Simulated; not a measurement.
Input

```yaml
crystal:
  lattice:
    - [2.6043403424, 0.0, 0.0]
    - [0.0, 2.6043403424, 0.0]
    - [0.0, 0.0, 2.6043403424]
  atoms:
    - { symbol: Ti, position: [0.0, 0.0, 0.0] }
hamiltonian:
  xc: rpbe
  pseudopotentials:
    kind: paw
    paw:
      Ti: "pseudopotentials/Ti.paw"
basis:
  ecutwfc: 420
  fft_grid_basis: typed
kpoints:
  mp_grid: { grid: [13, 13, 13], shift: [0, 0, 0] }
magnetization:
  spin_polarized: false
scf:
  occupations: { method: fermi_dirac, width: 0.1 }
  lower_state_search: "off"
output:
  stress: true
  write_density: true
  write_potential: true
  elf: true
  volumetric_format: npy
```

and its output:

```
Engine: dft, aarch64-unknown-linux-gnu
Pseudopotentials: kind: paw
Pseudopotential: Ti, paw, valence charge 12, recommended cutoff 420 eV (normal) 
Functional definition: RPBE
  parameter kappa = 0.804
  parameter beta = 0.06672455060314922
  exchange = rpbe_x(kappa = kappa, mu = beta*pi^2/3)
  correlation = pbe_c(beta = beta)
Crystal: 1 atoms, lattice volume = 17.664 Å³
Basis set: ecut = 420 eV, 341 PW (Γ)
Bands: 10, of which v1, the nominal top of the filled ones, is band 6 counted from 1 (5 counted from 0)
Symmetry: 48 space group operations
Space group: Pm-3m (ITA 221), of the structure as read, at distance tolerance 2.6e-5 Å
k-points: 84 of 2197
Non-local potential: Ti, projectors of the file, l = 0: 3, l = 1: 2, l = 2: 3, l = 3: 1
PAW form: soft (Blöchl's): semilocal exchange-correlation on the pseudo side does not see the compensation charge
PAW frozen core: Ti, regenerated for the run's functional, and the local potential with it (the file was generated under x = pbe(κ = 0.804, μ = 0.2195149727645171), c = pbe(β = 0.06672455060314922))
PAW one-centre angular grid: Ti, 590 points (default); XC on 64 Gauss nodes
Initial density: superposition of atomic densities (neutral atoms: chi_scale 0, normalization atom), corrected by the library's trained network
Initial wavefunctions: pseudopotential atomic-orbital guess
Functional: x = rpbe, c = pbe(β = 0.06672455060314922)
SCF iter   1: F=—  HF=-2503.200833 eV  |F-HF|=—  |Δ(HF+E_count)|=         —  Δρ=8.38e-3  dr2=1.13e-2  ethr=1.77e-3  ⟨swp⟩=4.7  Hψ=4646  notcnv=0
SCF iter   2: F=—  HF=-2503.198465 eV  |F-HF|=—  |Δ(HF+E_count)|=   2.37e-3  Δρ=3.28e-3  dr2=1.53e-3  ethr=9.39e-5  ⟨swp⟩=2.0  Hψ=1769  notcnv=0
SCF iter   3: F=—  HF=-2503.198234 eV  |F-HF|=—  |Δ(HF+E_count)|=   2.32e-4  Δρ=6.95e-4  dr2=4.41e-5  ethr=1.28e-5  ⟨swp⟩=2.1  Hψ=1024  notcnv=0
SCF iter   4: F=—  HF=-2503.198241 eV  |F-HF|=—  |Δ(HF+E_count)|=   7.44e-6  Δρ=9.26e-5  dr2=1.33e-6  ethr=3.67e-7  ⟨swp⟩=2.0  Hψ=1035  notcnv=0
iter 5 did not close the SCF: its close was put off for the readings that it lacked (scf_convergence_deferred on its scf_iter line)
SCF iter   5: F=-2503.198242 eV  HF=-2503.198242 eV  |F-HF|=4.04e-8  |Δ(HF+E_count)|=   5.08e-7  Δρ=1.99e-5  dr2=5.55e-8  ethr=1.11e-8  ⟨swp⟩=3.0  Hψ=1418  notcnv=0
SCF iter   6: F=-2503.198242 eV  HF=-2503.198242 eV  |F-HF|=7.02e-10  |Δ(HF+E_count)|=   1.21e-8  Δρ=2.43e-6  dr2=8.93e-10  ethr=4.63e-10  ⟨swp⟩=4.6  Hψ=4178  notcnv=0
SCF 1 converged in 6 iterations: F = -2503.198242 eV  dr2 = 8.93e-10
SCF converged after 6 iterations
Free energy (F): -2503.198242 eV
Harris-Foulkes:  -2503.198242 eV  (|F-HF|=7.02e-10)
Internal energy: -2503.127060 eV  (E = F + TS)
E sigma→0 (E₀):  -2503.162651 eV
Entropy (-TS):   -0.071181 eV (-71.181 meV/atom)
Fermi energy:    13.048354 eV
--- Per-component energies (eV) ---
  E_band       = -158.212224
  E_kinetic    = 275.061422
  E_local      = -866.229277  (includes V_loc(G=0)·N_el)
  E_nonlocal   = 9.370856
  E_hartree    = 359.218382
  E_xc         = -97.701332
  E_vxc        = -121.991973  (∫ρ·V_xc dr)
  E_paw        = -1053.281461  (= ΣΔE_a)
  E_vpaw       = -172.859030  (= ΣTr[D̂ρ^β])
  E_aug_tail   = 0.000130  (compensation charges beyond the density's cutoff)
  E_ewald      = -1129.513511
  E_core_change = -0.052270  (= ΣΔE_core)
  E_smearing   = -0.071181  (= −TS)
  E_closure    = 0.000000  (closes the sum)
  Σ components = -2503.198242   (vs F -2503.198242, Δ=0.00e0)
--- Stress (GPa, compression-positive) ---
        6.806847       0.000000      -0.000000
       -0.000000       6.806847       0.000000
        0.000000       0.000000       6.806847
  P = ⅓ Tr σ = 6.8068 GPa (68.068 kbar)
--- Band table (eV; the first three rows and the last of 84) ---
  k-point 0: bands = ["-43.5804", "-19.2635", "-19.2635", "-19.2635", "7.2633", "11.6715", "11.6715", "17.1459", "17.1459", "17.1459"]
  k-point 1: bands = ["-43.5723", "-19.3216", "-19.2585", "-19.2585", "7.4213", "11.7110", "11.7888", "17.0092", "17.0092", "17.1559"]
  k-point 2: bands = ["-43.5496", "-19.4808", "-19.2449", "-19.2449", "7.8744", "11.8224", "12.1143", "16.6512", "16.6512", "17.1839"]
  k-point 83: bands = ["-43.1732", "-19.9455", "-19.9433", "-19.9433", "11.7559", "11.8620", "11.8620", "18.2077", "18.2077", "22.1724"]
```

The RPBE equation of state behind this took 0.82 s of wall time on 2 threads (processor not recorded). The program was a development build.
